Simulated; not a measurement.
## Polymorphs and borrowed structures of Rb2CdI4

Rb2CdI4 was placed in 6 structures, borrowed from other compounds or built from prototypes, and relaxed with PBEsol and then r2SCAN+rVV10, symmetry kept. Energies are static, from a final single point; gaps are the least over its mesh and special points. No spin polarisation and no zero-point or thermal terms; whether a cell exists isn't addressed.

```json
{"start": "K2MgH4 type (No. 139)", "ends in": "I4/mmm", "volume (Å³/atom)": "44.59", "energy, r2SCAN+rVV10 (meV/atom)": "32", "gap, r2SCAN+rVV10 (eV)": "2.00", "shaken (PBEsol)": "returns (7 atoms)"}
{"start": "Al2ZnS4 type (No. 82)", "ends in": "I-4", "volume (Å³/atom)": "44.54", "energy, r2SCAN+rVV10 (meV/atom)": "26", "gap, r2SCAN+rVV10 (eV)": "3.23", "shaken (PBEsol)": "returns (7 atoms)"}
{"start": "Li2WS4 type (No. 121)", "ends in": "I-42m", "volume (Å³/atom)": "42.76", "energy, r2SCAN+rVV10 (meV/atom)": "0", "gap, r2SCAN+rVV10 (eV)": "3.42", "shaken (PBEsol)": "returns (7 atoms)"}
{"start": "Zr2FeS4 type (No. 8)", "ends in": "C2/m", "volume (Å³/atom)": "42.91", "energy, r2SCAN+rVV10 (meV/atom)": "44", "gap, r2SCAN+rVV10 (eV)": "2.38", "shaken (PBEsol)": "falls 25 meV"}
{"start": "Cu2WS4 type (No. 111)", "ends in": "P-42m", "volume (Å³/atom)": "54.65", "energy, r2SCAN+rVV10 (meV/atom)": "106", "gap, r2SCAN+rVV10 (eV)": "3.02", "shaken (PBEsol)": "falls 52 meV"}
{"start": "K2PdCl4 type (No. 123)", "ends in": "P4/mmm", "volume (Å³/atom)": "46.54", "energy, r2SCAN+rVV10 (meV/atom)": "76", "gap, r2SCAN+rVV10 (eV)": "2.03", "shaken (PBEsol)": "falls 55 meV"}
```
Energies count from the lowest cell; the last column tells what a randomly displaced small cell does when relaxed without symmetry, which tests only the distortions that fit it.

Of the symmetric cells the lowest is the one started from Li2WS4 type (No. 121), which ends in I-42m (No. 121), 26 meV an atom below the next (Al2ZnS4 type (No. 82)). With PBEsol some shaken cells land within 15 meV an atom of the lowest symmetric one. Other structures, not tried here, could lie lower.

The cells shaken are PBEsol's, whose volumes can differ from those tabled by ten per cent. The falls are PBEsol's, in meV an atom on the shaken cell's own mesh; a cell that falls isn't a minimum, and its place in the table may change once it distorts.

The cells in order of energy (the first three):
- Li2WS4 type (No. 121): I-42m, 42.76 Å³ an atom. Around Rb lie 8 I at 3.62–3.89 Å; around Cd lie 4 I at 2.82 Å; around I lie 1 Cd at 2.82 Å and 4 Rb at 3.62–3.89 Å.
- Al2ZnS4 type (No. 82): I-4, 44.54 Å³ an atom. Rb is surrounded by 8 I at 3.73–3.95 Å; Rb is surrounded by 4 I at 3.56 Å; Cd is surrounded by 4 I at 2.81 Å; I is surrounded by 1 Cd at 2.81 Å and 3 Rb at 3.56–3.95 Å.
- K2MgH4 type (No. 139): I4/mmm, 44.59 Å³ an atom. Rb has 9 I at 3.59–4.20 Å; Cd has 6 I at 2.95 Å; I has 2 Cd at 2.95 Å and 4 Rb at 3.82 Å; I has 1 Cd at 2.95 Å and 5 Rb at 3.59–4.20 Å.

The lowest symmetric cell:
```
CELL_PARAMETERS angstrom
-4.28198 4.28198 4.08121
4.28198 -4.28198 4.08121
4.28198 4.28198 -4.08121
ATOMIC_POSITIONS crystal
Rb 0.50000 0.00000 0.50000
Rb 0.00000 0.50000 0.50000
Cd 0.00000 0.00000 0.00000
I 0.60071 0.96035 0.00000
I 0.39929 0.39929 0.35965
I 0.96035 0.60071 0.00000
I 0.03965 0.03965 0.64035
```

No spin-orbit coupling is included; it can move band edges with weight on the heavy atoms by tenths of an eV.

For some runs the program warns that the potential is rough where the density is thin, which bears on the empty states there.

Wall times with 7 atoms in the input: r2SCAN+rVV10 single point (6 runs), 28 to 68 s each; PBEsol relaxation (12 runs), 25 s to 5.1 min each; r2SCAN+rVV10 relaxation (6 runs), 92 s to 6.4 min each. They ran on 4 threads of Arm Neoverse V1 or Arm Neoverse V2. Launch command: `dft run input.yaml --threads 4 --pin off --max-ram 4608MiB --backend cpu --events-out ev --progress --plain --runs-dir out`. Each time covers all that its run computed. The hosts were shared with other jobs. The program was a development build.
